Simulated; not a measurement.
## What DFT gives for ZrCuSe

```xyz
6
Lattice="3.9592 0.0343 -0.1361 0.0343 3.9524 0.0925 -0.2263 0.1539 6.9308" Properties=species:S:1:pos:R:3 pbc="T T T"
Se    0.6909    1.0069    5.0160
Se    2.9137    3.0508    1.8467
Zr    0.8754    1.1215    0.9710
Zr    2.7750    3.2715    5.9573
Cu    2.7176    1.1130    3.2671
Cu    0.9885    2.9453    3.3917
```

Method: r2SCAN, with U_eff = 2.62 eV on Cu d (all-electron-ortho-atomic projectors), spin-orbit coupling; PAW, plane waves to 500 eV, 5×5×3 (shifted by 0.5, 0, 0 steps) mesh, gaussian occupations (width 0.2019 eV), atoms fixed.

The state carries no moments; the state need not be the lowest.

**Charges.** Bader charges in e: Zr +1.10, Cu +0.09, Se -1.18. In the mean Zr gives up most and Se takes most.
**Forces.** The largest is on Se2: 1.76 eV/Å, components (0.32, 0.44, -1.67). It makes 141° with the line to a nearest neighbour, Cu5 at 2.41 Å, pointing away from it.
**At the Fermi level.** It is a metal, with about 4.1 states/eV a cell as the mean within 0.25 eV of the Fermi level, mostly Zr d (66 %).
**Stress.** The pressure is -3.5 GPa (compression positive), so with the atoms held at these fractions the cell would first shrink; the forces are large, so a full relaxation may end otherwise. The principal stresses -6.7, -5.5, 1.8 GPa differ, so its shape would change too.

Origin: a cell with some sites substituted, so it need not be a known compound. Caveats: the k mesh is coarse if the cell is a metal; atoms or cell far from equilibrium; wide smearing.

The run behind this (6 atoms in its input) needed 6.9 min on 2 threads (processor not recorded). The program was a development build.
